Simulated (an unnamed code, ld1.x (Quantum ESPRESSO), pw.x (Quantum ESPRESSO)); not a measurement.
# Equation-of-state test of one TM potential (osmium (Os))

* Element: Os
* Generator: ld1.x (Quantum ESPRESSO) 7.5
* Type: norm-conserving Troullier–Martins (Kleinman–Bylander form)
* Functional: LDA (PW92)
* Relativity: scalar-relativistic
* Frozen core: [Xe] 4f14
* Valence charge: 8
* Reference configuration: 5d7 6s1 6p0
* Partial waves: 6p (bound, empty): rc 3.85 bohr; 5d (bound): rc 2.05 bohr; 6s (bound): rc 2.35 bohr
* Local potential: the s channel
* Core correction: a·sin(br)/r model core, default radius (core density twice the valence density)

Crystal test: bcc Os in pw.x 7.5, no spin, 15³ k-points, Fermi–Dirac smearing 0.01 Ry, cutoffs 50/200 Ry. The lattice is a test structure that the element need not adopt, and mesh and smearing are coarse.

pw.x input:

```
&control
  calculation='scf', prefix='x', pseudo_dir='./', outdir='./tmp', tstress=.true., disk_io='none'
/
&system
  ibrav=0, nat=1, ntyp=1, ecutwfc=50, ecutrho=200, nbnd=11,
  occupations='smearing', smearing='fd', degauss=0.01
/
&electrons
  conv_thr=1e-09, mixing_beta=0.4, electron_maxstep=70
/
ATOMIC_SPECIES
Os 1.0 Os.UPF
CELL_PARAMETERS angstrom
  -1.52384128 1.52384128 1.52384128
  1.52384128 -1.52384128 1.52384128
  1.52384128 1.52384128 -1.52384128
ATOMIC_POSITIONS crystal
Os 0.0000 0.0000 0.0000
K_POINTS automatic
15 15 15 0 0 0
```

```bash
pw.x < Os.scf.in > Os.scf.out
```

Task: How does the run end?

Result: It converges; the pressure is 17.87 GPa against 0.06 GPa from all-electron LAPW. The largest radius (3.85 bohr) exceeds half the bond length (2.49 bohr), so the spheres overlap, which is one possible source of error among others. This is a poor potential for the solid. The log shows:

```
     charge density cutoff     =     200.0000  Ry
     scf convergence threshold =      1.0E-09
     Exchange-correlation= PW
     number of k points=   120  Fermi-Dirac smearing, width (Ry)=  0.0100
     iteration #  1     ecut=    50.00 Ry     beta= 0.40
     total energy              =     -47.10202882 Ry
     estimated scf accuracy    <       0.09590444 Ry
     iteration #  2     ecut=    50.00 Ry     beta= 0.40
     total energy              =     -47.10373524 Ry
     estimated scf accuracy    <       0.01039431 Ry
     iteration #  3     ecut=    50.00 Ry     beta= 0.40
     total energy              =     -47.10588290 Ry
     estimated scf accuracy    <       0.00007605 Ry
     iteration #  4     ecut=    50.00 Ry     beta= 0.40
     total energy              =     -47.10588957 Ry
     estimated scf accuracy    <       0.00003169 Ry
     iteration #  5     ecut=    50.00 Ry     beta= 0.40
     total energy              =     -47.10589675 Ry
     estimated scf accuracy    <       0.00000038 Ry
     iteration #  6     ecut=    50.00 Ry     beta= 0.40
     total energy              =     -47.10589662 Ry
     estimated scf accuracy    <       0.00000024 Ry
     iteration #  7     ecut=    50.00 Ry     beta= 0.40
     total energy              =     -47.10589668 Ry
     estimated scf accuracy    <          2.7E-09 Ry
     iteration #  8     ecut=    50.00 Ry     beta= 0.40
     the Fermi energy is    18.9484 ev
!    total energy              =     -47.10589668 Ry
     estimated scf accuracy    <          5.3E-10 Ry
     smearing contrib. (-TS)   =      -0.00602419 Ry
     The total energy is F=E-TS. E is the sum of the following terms:
     one-electron contribution =      17.18825422 Ry
     hartree contribution      =       1.01471253 Ry
     xc contribution           =     -24.86189443 Ry
     ewald contribution        =     -40.44094481 Ry
     convergence has been achieved in   8 iterations
          total   stress  (Ry/bohr**3)                   (kbar)     P=      178.70
     Message from routine punch:
     Nothing written, as per user request (disk_io='none')
```

One of the runs behind this took 2.4 s (wall time) on one thread of Arm Neoverse V1. The host was shared with other jobs, which can slow a run.
